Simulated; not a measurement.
Computed with DFT PBE, scalar-relativistic, plane waves, PAW. Settings: cutoff 420 eV, Γ-centred meshes spaced at most about 0.3 Å⁻¹ (2π included), Gaussian smearing. No spin polarisation.

These are static total energies at zero pressure.

Two relaxed structures of Be₂ZnO₃:

A. Space group Cc (No. 9), monoclinic, a = 4.984 Å, b = 8.732 Å, c = 4.920 Å, β = 107.9°. Around Be on its first site lie 4 O at 1.64–1.70 Å; Be on its second site has 4 O at 1.64–1.73 Å; around Zn lie 4 O at 1.96–1.98 Å; O on its first site is surrounded by 3 Be at 1.67–1.70 Å and 1 Zn at 1.97 Å; O on its second site is surrounded by 2 Be at 1.64 Å and 2 Zn at 1.96–1.98 Å; 1 more site not described.

B. Space group P3m1 (No. 156), trigonal, a = 2.869 Å, c = 7.257 Å. Be on its first site has 1 O at 1.62 Å and 3 O at 1.74 Å; Be on its second site has 1 O at 1.60 Å and 3 O at 1.75 Å; Zn is surrounded by 4 O at 1.92–1.97 Å; O on its first site is surrounded by 1 Be at 1.62 Å and 3 Be at 1.75 Å; O on its second site has 1 Be at 1.60 Å and 3 Zn at 1.92 Å; 1 more site not described.

**Question.** Which is lower in energy, and by how much?

**Answer.** A is lower, by 82 meV/atom. A has Be and Zn ordered on zinc blende sites, space group Cc (No. 9), 8.5 Å³/atom and a gap of 3.55 eV on its mesh; B has Be and Zn ordered on zinc blende sites, space group P3m1 (No. 156), 8.6 Å³/atom and a gap of 2.44 eV. Counting O atoms around Be and Zn (those within 1.25 times the shortest such distance or 1.15 times the sum of covalent radii; a plus sign parts nearer from farther groups; a slash parts the counts of unlike sites), A has Be 4, Zn 4 and B has Be 1+3/4, Zn 4. Both come from invented guesses. The lowest form computed isn't among them: it has Be and Zn ordered on wurtzite sites, space group Cmc2_1 (No. 36), 8.4 Å³/atom and lies 43 meV/atom below the best shown.

Kohn–Sham gaps at this level usually fall short of measured ones. Cells relaxed within their symmetry can be saddle points. Some candidate types were left out of the draw beforehand, so a known form may be missing.
